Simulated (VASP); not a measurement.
# GaN: relaxed cell and band gap, by functional

GaN, F-43m (no. 216), 2 atoms in the cell.

| Functional | Volume (Å³/atom) | Change from the starting volume (fraction) | Gap, path and mesh (eV) | Time (s) |
|---|---|---|---|---|
| HF | 11.47 | 0.002 | 10.52 | 4386 |
| r2SCANh | 11.34 | -0.009 | 2.90 | 4723 |

## Input of the first row

INCAR.step1:
```
ALGO = Normal
EDIFF = 1E-5
ENCUT = 550
GGA = PE
GGA_COMPAT = False
ISIF = 2
ISMEAR = 0
KPAR = 4
LASPH = True
LCHARG = False
LREAL = False
LWAVE = True
NELM = 150
PREC = Accurate
SIGMA = 0.02
```

INCAR.step2:
```
AEXX = 1.0
AGGAC = 0.0
ALDAC = 0.0
ALGO = Normal
EDIFF = 1E-7
EDIFFG = -0.005
ENCUT = 550
GGA = PE
GGA_COMPAT = False
IBRION = 2
ISIF = 3
ISMEAR = 0
ISTART = 1
KPAR = 4
LASPH = True
LCHARG = False
LHFCALC = True
LREAL = False
LWAVE = False
NELM = 150
NSW = 60
PREC = Accurate
PRECFOCK = Normal
SIGMA = 0.02
```

INCAR.step3, as INCAR.step2 but for:
```
- ISTART = 1
- NSW = 60
+ NSW = 40
```

INCAR.step4, as INCAR.step3 but for:
```
- EDIFFG = -0.005
- IBRION = 2
- ISIF = 3
- NSW = 40
+ HFRCUT = -1
+ ISIF = 2
+ NBANDS = 16
```

KPOINTS:
```
k-points
0
Gamma
  6 6 6
```

KPOINTS_OPT:
```
path GXWKGLUWLK,UX
3
line-mode
reciprocal
 0.0000000000  0.0000000000  0.0000000000  G
 0.5000000000  0.0000000000  0.5000000000  X

 0.5000000000  0.0000000000  0.5000000000  X
 0.5000000000  0.2500000000  0.7500000000  W

 0.5000000000  0.2500000000  0.7500000000  W
 0.3750000000  0.3750000000  0.7500000000  K

 0.3750000000  0.3750000000  0.7500000000  K
 0.0000000000  0.0000000000  0.0000000000  G

 0.0000000000  0.0000000000  0.0000000000  G
 0.5000000000  0.5000000000  0.5000000000  L

 0.5000000000  0.5000000000  0.5000000000  L
 0.6250000000  0.2500000000  0.6250000000  U

 0.6250000000  0.2500000000  0.6250000000  U
 0.5000000000  0.2500000000  0.7500000000  W

 0.5000000000  0.2500000000  0.7500000000  W
 0.5000000000  0.5000000000  0.5000000000  L

 0.5000000000  0.5000000000  0.5000000000  L
 0.3750000000  0.3750000000  0.7500000000  K

 0.6250000000  0.2500000000  0.6250000000  U
 0.5000000000  0.0000000000  0.5000000000  X
```

POSCAR.step1:
```
GaN
1.0
    0.0000000000      2.2535006075      2.2535006075
    2.2535006075      0.0000000000      2.2535006075
    2.2535006075      2.2535006075      0.0000000000
Ga N
1 1
Direct
    0.0000000000      0.0000000000      0.0000000000
    0.2500000000      0.2500000000      0.2500000000
```

Commands (each step's output is kept before the next begins):
```
cat potpaw_PBE.64/Ga_d/POTCAR potpaw_PBE.64/N/POTCAR > POTCAR
cp INCAR.step1 INCAR
cp POSCAR.step1 POSCAR
mpirun -np 4 vasp_std > vasp.out
cp INCAR.step2 INCAR
mpirun -np 4 vasp_std > vasp.out
cp CONTCAR POSCAR
rm WAVECAR CHG
cp INCAR.step3 INCAR
mpirun -np 4 vasp_std > vasp.out
cp CONTCAR POSCAR
rm WAVECAR CHG
cp INCAR.step4 INCAR
mpirun -np 4 vasp_std > vasp.out
```

Changes of the last row against the first:
```
(steps 2 and 3 and 4)
- GGA = PE
- AEXX = 1.0
- ALDAC = 0.0
- AGGAC = 0.0
+ METAGGA = R2SCAN
+ AEXX = 0.1
+ LMIXTAU = True
```

VASP 6.6.1 took 4386 s on 4 cores (Intel Xeon Platinum 8259CL @ 2.50GHz (Skylake/Cascade Lake)), a shared host.
